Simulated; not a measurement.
# Thickness series of a Zr/GaN/Hf junction, part 2 of 6

Wanted: T(E), the conductance and its decay constant for Zr/GaN/Hf. The lower electrode is Zr hcp(0001), the upper one Hf hcp(0001); the barrier is GaN wurtzite(0001) (whole bilayers). In the first transport cell, after relaxation, the nearest pair of electrode and barrier is Zr–N at 2.12 Å, along the normal, at the lower face and Hf–Ga at 3.00 Å, at a slant, at the upper one. All share a net of side 3.22 Å, which strains the lower electrode by -0.3 %, the upper one by +0.6 % and the barrier by +0.0 %, against typed lattice constants near PBE's. The first steps treat the bulk electrodes alone.

PBE DFT, plane waves, PAW files (the session's first sound run).

So far: The structure; Layer spacing of the electrode, electrode Zr hcp(0001); Layer spacing of the electrode, electrode Hf hcp(0001).

## 4. Relaxing the interfaces

System of this step: Zr/GaN/Hf. The cell holds 16 atoms: 4 Zr, 4 N, 4 Ga and 4 Hf. Its edges and angles: a = 3.220 Å, b = 3.220 Å, c = 44.708 Å, α = 90.0°, β = 90.0°, γ = 120.0°. Vacuum lies along c.

Tunnelling depends exponentially on distance, so the interfaces are relaxed first. A short slab in vacuum serves: only the barrier and the layers next to it are taken over, and later cells can add or drop layers in the barrier's middle. The dipole correction removes the field that unlike faces would set up across the vacuum.

File input.yaml:

```yaml
crystal:
  lattice:
    - [3.22, 0.0, 0.0]
    - [-1.61, 2.7886018002, 0.0]
    - [0.0, 0.0, 44.7081578652]
  atoms:
    - { symbol: Zr, position: [0.0, 0.0, 0.1789382605] }
    - { symbol: Zr, position: [0.33333333, 0.66666667, 0.2368829912] }
    - { symbol: Zr, position: [0.0, 0.0, 0.2948277219] }
    - { symbol: Zr, position: [0.33333333, 0.66666667, 0.3527724526] }
    - { symbol: "N", position: [0.33333333, 0.66666667, 0.4089143318] }
    - { symbol: Ga, position: [0.66666667, 0.33333333, 0.4233304928] }
    - { symbol: "N", position: [0.66666667, 0.33333333, 0.4675166122] }
    - { symbol: Ga, position: [0.33333333, 0.66666667, 0.4819327731] }
    - { symbol: "N", position: [0.33333333, 0.66666667, 0.5261188925] }
    - { symbol: Ga, position: [0.66666667, 0.33333333, 0.5405350535] }
    - { symbol: "N", position: [0.66666667, 0.33333333, 0.5847211728] }
    - { symbol: Ga, position: [0.33333333, 0.66666667, 0.5991373338] }
    - { symbol: Hf, position: [0.66666667, 0.33333333, 0.6523708397] }
    - { symbol: Hf, position: [0.33333333, 0.66666667, 0.7086011397] }
    - { symbol: Hf, position: [0.66666667, 0.33333333, 0.7648314396] }
    - { symbol: Hf, position: [0.33333333, 0.66666667, 0.8210617395] }
kpoints:
  mp_grid: { grid: [8, 8, 1] }
scf:
  occupations: { method: fermi_dirac, width: 0.1 }
  max_iter: 150
hamiltonian:
  xc: pbe
efield:
  axis: 3
  dipole_correction: true
relax:
  f_tol: 0.04
  max_steps: 60
output:
  forces: true
```

Command:

```
> dft run input.yaml --threads 4 --pin off --max-ram 12288MiB --backend cpu --events-out ev --progress --plain --runs-dir out
```

Numbers of over 12 decimals in the logs are rounded to 6 here.

What it wrote:

```text
[...]
Crystal: 16 atoms, lattice volume = 401.448 Å³
Basis set: ecut = 420 eV, 7985 PW (Γ), exchange–correlation on 48×48×600 points (8 copies of the dense FFT grid, shifted against one another)
Bands: 135, of which v1, the nominal top of the filled ones, is band 112 counted from 1 (111 counted from 0)
Symmetry: 6 space group operations
[...]
k-points: 10 of 64 (time reversal used)
[...]
SCF iter   1: F=—  HF=-96290.238942 eV  |F-HF|=—  |Δ(HF+E_count)|=         —  Δρ=1.16e-2  dr2=1.35e2  ethr=1.77e-3  p=0.006 e·Å  D=2.66e-3 V/Å  ΔV_dip=-0.12 eV  dr2_dipole=1.77e2  V_vac-E_F(+/−)=4.20/4.32 eV  ⟨swp⟩=5.6  Hψ=5053  notcnv=0  defer=10
efield: sawtooth ramp at fractional position 0.9500 (placed from the atoms, in the widest stretch of the axis that holds none; the zero of the levels goes with the place), width 0.1000; the density the first Hamiltonian is built on has a dipole p = 0.006 e·Å; the dipole correction subtracts the counter field D = 2.66e-3 V/Å, which shifts the + side's vacuum level by -0.12 eV against the − side's; the planar-averaged density in the ramp window peaks in size at 1.3e-4 e/Å³
[...]
SCF iter   2: F=—  HF=-96289.904113 eV  |F-HF|=—  |Δ(HF+E_count)|=   3.35e-1  Δρ=6.74e-3  dr2=9.51e0  ethr=1.77e-3  p=-0.009 e·Å  D=-4.21e-3 V/Å  ΔV_dip=0.19 eV  dr2_dipole=2.35e0  V_vac-E_F(+/−)=4.43/4.24 eV  ⟨swp⟩=2.2  Hψ=1706  notcnv=0  defer=19
[...]
SCF iter   6: F=-96289.819092 eV  HF=-96289.819115 eV  |F-HF|=2.28e-5  |Δ(HF+E_count)|=   2.81e-5  Δρ=6.77e-5  dr2=3.36e-5  ethr=1.79e-8  p=-0.008 e·Å  D=-3.59e-3 V/Å  ΔV_dip=0.16 eV  dr2_dipole=3.76e-6  V_vac-E_F(+/−)=4.34/4.18 eV  ⟨swp⟩=5.4  Hψ=6722  notcnv=0
WARN: efield: at this solve's end the planar-averaged density reaches 3.84e-5 e/Å³ inside the ramp window [0.9276, 0.0724] (bound 1e-5 e/Å³); the window's nearer edge stands 4.76 Å from this solve's nearest atom along the axis. Its work functions, free energy, forces, stress, dipole, levels and responses can be off, and this figure does not tell by how much. A short vacuum, a low `basis.ecutwfc` or `basis.ecutrho_ratio` and negative occupations (`scf.occupations.method`) can put density there. See the manual's quickstart, § The vacuum guard
SCF 1 converged in 6 iterations: F = -96289.819092 eV  dr2 = 3.36e-5
[...]
relax step   1: F+E_penalty+E_count = -96289.81909224 eV  Δ(F+E_penalty+E_count) = +0.000e0 eV  max|allowed force component| = 2.068e0 eV/Å  Δτ_max = 0.0000 Å  (6 SCF iters, dr2 threshold 4.00e-5 eV, accepted)
[...]
SCF iter   1: F=—  HF=-96290.598855 eV  |F-HF|=—  |Δ(HF+E_count)|=         —  Δρ=9.78e-3  dr2=5.03e0  ethr=2.40e-3  p=-0.008 e·Å  D=-3.59e-3 V/Å  ΔV_dip=0.16 eV  dr2_dipole=1.45e0  V_vac-E_F(+/−)=4.31/4.15 eV  ⟨swp⟩=1.0  Hψ=4716  notcnv=0  defer=12
efield: sawtooth ramp at fractional position 0.9500 (handed on by an earlier solve), width 0.1000; the density the first Hamiltonian is built on has a dipole p = -0.008 e·Å; the dipole correction subtracts the counter field D = -3.59e-3 V/Å, which shifts the + side's vacuum level by +0.16 eV against the − side's; the planar-averaged density in the ramp window peaks in size at 3.8e-5 e/Å³
[...]
SCF iter   2: F=—  HF=-96290.426360 eV  |F-HF|=—  |Δ(HF+E_count)|=   1.72e-1  Δρ=5.45e-3  dr2=7.07e-1  ethr=2.25e-3  p=-0.008 e·Å  D=-3.56e-3 V/Å  ΔV_dip=0.16 eV  dr2_dipole=1.19e-1  V_vac-E_F(+/−)=4.29/4.13 eV  ⟨swp⟩=4.2  Hψ=2820  notcnv=0  defer=13
[...]
SCF iter   7: F=-96290.362307 eV  HF=-96290.362340 eV  |F-HF|=3.32e-5  |Δ(HF+E_count)|=   6.42e-5  Δρ=7.14e-5  dr2=4.22e-5  ethr=4.46e-8  p=-0.007 e·Å  D=-2.98e-3 V/Å  ΔV_dip=0.13 eV  dr2_dipole=4.84e-6  V_vac-E_F(+/−)=4.31/4.18 eV  ⟨swp⟩=3.9  Hψ=5934  notcnv=0
[...]
SCF 2 converged in 7 iterations: F = -96290.362307 eV  dr2 = 4.22e-5
relax step   2: F+E_penalty+E_count = -96290.36230705 eV  Δ(F+E_penalty+E_count) = -5.432e-1 eV  max|allowed force component| = 8.363e-1 eV/Å  Δτ_max = 0.1992 Å  (7 SCF iters, dr2 threshold 1.00e-4 eV, accepted)
[...]
SCF iter   7: F=-96290.426353 eV  HF=-96290.426355 eV  |F-HF|=2.32e-6  |Δ(HF+E_count)|=   3.82e-5  Δρ=4.45e-5  dr2=1.30e-5  ethr=1.95e-8  p=-0.006 e·Å  D=-2.84e-3 V/Å  ΔV_dip=0.13 eV  dr2_dipole=5.39e-7  V_vac-E_F(+/−)=4.30/4.18 eV  ⟨swp⟩=3.1  Hψ=5520  notcnv=0
[...]
SCF 3 converged in 7 iterations: F = -96290.426353 eV  dr2 = 1.30e-5
relax step   3: F+E_penalty+E_count = -96290.42635255 eV  Δ(F+E_penalty+E_count) = -6.405e-2 eV  max|allowed force component| = 7.530e-1 eV/Å  Δτ_max = 0.1929 Å  (7 SCF iters, dr2 threshold 4.37e-5 eV, accepted)
[...]
relax step   4: F+E_penalty+E_count = -96290.45165163 eV  Δ(F+E_penalty+E_count) = -2.530e-2 eV  max|allowed force component| = 1.412e-1 eV/Å  Δτ_max = 0.0398 Å  (6 SCF iters, dr2 threshold 9.27e-5 eV, accepted)
[...]
relax step   5: F+E_penalty+E_count = -96290.45346027 eV  Δ(F+E_penalty+E_count) = -1.809e-3 eV  max|allowed force component| = 5.245e-2 eV/Å  Δτ_max = 0.0125 Å  (8 SCF iters, accepted)
SCF iter   1: F=—  HF=-96290.454657 eV  |F-HF|=—  |Δ(HF+E_count)|=         —  Δρ=4.19e-4  dr2=1.02e-2  ethr=4.47e-5  p=-0.006 e·Å  D=-2.71e-3 V/Å  ΔV_dip=0.12 eV  dr2_dipole=4.05e-4  V_vac-E_F(+/−)=4.30/4.18 eV  ⟨swp⟩=2.0  Hψ=1752  notcnv=0  defer=20
[...]
SCF iter   7: F=-96290.453857 eV  HF=-96290.453857 eV  |F-HF|=1.81e-8  |Δ(HF+E_count)|=   9.33e-9  Δρ=1.78e-6  dr2=3.86e-8  ethr=4.46e-11  p=-0.006 e·Å  D=-2.74e-3 V/Å  ΔV_dip=0.12 eV  dr2_dipole=4.17e-9  V_vac-E_F(+/−)=4.31/4.18 eV  ⟨swp⟩=5.0  Hψ=5090  notcnv=0
[...]
SCF 6 converged in 7 iterations: F = -96290.453857 eV  dr2 = 3.86e-8
relax step   6: F+E_penalty+E_count = -96290.45385698 eV  Δ(F+E_penalty+E_count) = -3.967e-4 eV  max|allowed force component| = 2.067e-2 eV/Å  Δτ_max = 0.0060 Å  (7 SCF iters, accepted)
SCF converged after 7 iterations
Free energy (F): -96290.453857 eV
[...]
Internal energy: -96290.116574 eV  (E = F + TS)
E sigma→0 (E₀):  -96290.285215 eV
Entropy (-TS):   -0.337283 eV (-21.080 meV/atom)
Fermi energy:    8.936636 eV
Dipole field:    D = -0.002796 V/Å  (p = -0.006204 e·Å, saw-weighted, corrected)
Work function:   Φ+ = 4.3064 eV   Φ− = 4.1815 eV
Levels:          The Fermi level and band energies are counted from a zero that moves with the ramp; work functions are not
Vacuum region:   at the solve's end the planar-averaged density reaches 3.23e-5 e/Å³ inside the ramp window [0.9276, 0.0724] (bound 1e-5 e/Å³); by the running means of the window's planes the mean density over a ramp is at most 3.03e-5 e/Å³, which is held to the bound (the quickstart, § The vacuum guard, A window that rings)
[...]
--- Forces (eV/Å), atoms counted from 1 ---
  atom   1  Zr     0.00000000    -0.00000000    -0.00447579
  atom   2  Zr     0.00000000     0.00000000     0.00156642
  atom   3  Zr     0.00000000    -0.00000000     0.00244729
  atom   4  Zr     0.00000000     0.00000000     0.01003917
  atom   5  N      0.00000000    -0.00000000    -0.02067281
  atom   6  Ga     0.00000000     0.00000000     0.00567527
  atom   7  N      0.00000000     0.00000000     0.00287528
  atom   8  Ga     0.00000000    -0.00000000    -0.00378666
  atom   9  N      0.00000000    -0.00000000     0.00035103
  atom  10  Ga     0.00000000     0.00000000    -0.00150093
  atom  11  N     -0.00000000     0.00000000     0.00299336
  atom  12  Ga     0.00000000    -0.00000000     0.00253342
  atom  13  Hf     0.00000000     0.00000000     0.01127560
  atom  14  Hf     0.00000000    -0.00000000    -0.00795258
  atom  15  Hf     0.00000000     0.00000000    -0.00263329
  atom  16  Hf     0.00000000    -0.00000000     0.00128011
  max |Σ_I F_I| component: 1.49e-5 eV/Å
--- Relaxed structure (6 steps of the walk, 6 accepted, 0 SCFs on fresh bases) ---
  F+E_penalty+E_count = -96290.45385698 eV   max|allowed force component| = 2.067e-2 eV/Å
  atoms:
    - { symbol: Zr, position: [-1.2485311057308247e-17, -3.2381504919366264e-17, 0.184918] }
    - { symbol: Zr, position: [0.333333, 0.666667, 0.239765] }
[...]
- { symbol: Zr, position: [0.333333, 0.666667, 0.359435] }
    - { symbol: N, position: [0.333333, 0.666667, 0.406784] }
    - { symbol: Ga, position: [0.666667, 0.333333, 0.421417] }
    - { symbol: N, position: [0.666667, 0.333333, 0.465279] }
    - { symbol: Ga, position: [0.333333, 0.666667, 0.480182] }
    - { symbol: N, position: [0.333333, 0.666667, 0.523981] }
    - { symbol: Ga, position: [0.666667, 0.333333, 0.538912] }
    - { symbol: N, position: [0.666667, 0.333333, 0.582676] }
    - { symbol: Ga, position: [0.333333, 0.666667, 0.598851] }
    - { symbol: Hf, position: [0.666667, 0.333333, 0.651569] }
    - { symbol: Hf, position: [0.333333, 0.666667, 0.706523] }
    - { symbol: Hf, position: [0.666667, 0.333333, 0.765479] }
    - { symbol: Hf, position: [0.333333, 0.666667, 0.818486] }
```

The job ended after 83 s (4 threads of Arm Neoverse V1, shared host; peak memory 1.5 GiB; 5.4 min of CPU time).

Relaxation path:

```csv
step,energy less that of the first step (eV),largest force component (eV/Å)
1,0.0000,2.0679
2,-0.5432,0.8363
3,-0.6073,0.7530
4,-0.6326,0.1412
5,-0.6344,0.0524
6,-0.6348,0.0207
```

Forces are held to the 6 operations that the run works with; a distortion that breaks them can't arise in this run.

The atoms that moved most (Å):

```csv
atom,dx,dy,dz,length
Zr4,0.000,0.000,0.298,0.298
Zr1,0.000,0.000,0.267,0.267
Zr3,0.000,0.000,0.152,0.152
Zr2,0.000,0.000,0.129,0.129
Hf16,0.000,0.000,-0.115,0.115
N7,0.000,0.000,-0.100,0.100
N9,0.000,0.000,-0.096,0.096
N5,0.000,0.000,-0.095,0.095
```

Numbers from this step:

```yaml
free_energy: -96290.4539 eV
fermi_energy: 8.937 eV
```

The largest force component on a free atom ends at 0.021 eV/Å. At one or more of this run's solves the program warned of density in the dipole ramp over its bound, where dipole, forces and levels can be off.

(Continued in part 3 of 6.)

[Logs are printed without paths, hosts, clocks, repeated set-up lines and the standing remarks that a program may print on its own settings, such as how far it seeks lower states.]

[Hosts, paths, dates, database ids (printed as entryN), source tags and the programs' standing remarks are cut or masked in the printed files.]
